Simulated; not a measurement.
Theory: DFT PBE, scalar-relativistic, plane waves, PAW. Cutoff 420 eV, Γ-centred meshes of about 0.25 Å⁻¹ or finer for metals and 0.3 Å⁻¹ for insulators (2π included), Gaussian smearing. Collinear spin where magnetic atoms keep a moment.

Structures of Cd3CuO, relaxed with PBE:

A. (no moments)

Space group P4/mmm (No. 123). a = 3.151 Å, b = 3.151 Å, c = 10.031 Å, α = 90.00°, β = 90.00°, γ = 90.00°
```tsv
atom	site	symmetry	x	y	z
Cd	1d	4/mmm	0.5000	0.5000	0.5000
Cd	2h	4mm	0.5000	0.5000	0.1647
Cu	1a	4/mmm	0.0000	0.0000	0.0000
O	1b	4/mmm	0.0000	0.0000	0.5000
```

B. (no moments)

Space group P4/mmm (No. 123). a = 3.257 Å, b = 3.257 Å, c = 8.217 Å, α = 90.00°, β = 90.00°, γ = 90.00°
```
atom  site  symmetry       x       y       z
  Cd    2h       4mm  0.5000  0.5000  0.6897
  Cd    1a     4/mmm  0.0000  0.0000  0.0000
  Cu    1b     4/mmm  0.0000  0.0000  0.5000
   O    1c     4/mmm  0.5000  0.5000  0.0000
```

With PBE the energies per atom relative to A are: B −109 meV.

**Question.** Does r2SCAN, as single points on these cells at 500 eV, keep the order?

**Answer.** The order stays B < A.

```
cell   group  coarse PBE screen (meV/atom, to 10)  PBE, fine mesh (meV/atom)  r2SCAN at the PBE cell (meV/atom)  r2SCAN pressure (GPa)  gap PBE (eV)  gap r2SCAN (eV)
   A  P4/mmm                                    0                          0                                  0                   -3.0          0.00             0.00
   B  P4/mmm                                 -130                       -109                               -135                   -3.6          0.00             0.00
```

Energies count from A, gaps are read on the mesh, and pressure is positive in compression.

No Hubbard U is applied to the 3d shell of Cu. Trial moments fell under 0.15 μB along the way in P4/mmm; another start might hold them. With atoms moved at random, B (by 25 meV/atom) fell into a lower structure. A had no clear such test and can be a saddle point.

Wall time of the runs, where recorded: r2SCAN single point (2 runs, 5 atoms), 9.3 to 10 s each on one thread; PBE cell relaxation (4 runs, 5 atoms), 13 to 37 s each on one thread; PBE phonon run, 2.2 min on 3 threads. They ran on AMD EPYC 9R45 (Zen 5). Launch command of the longest: `dft run input.yaml --threads 3 --pin off --max-ram 7680MiB --backend cpu --events-out ev --progress --plain --runs-dir out`. Each time covers all that its run computed. The hosts were shared with other jobs. The program was a development build.
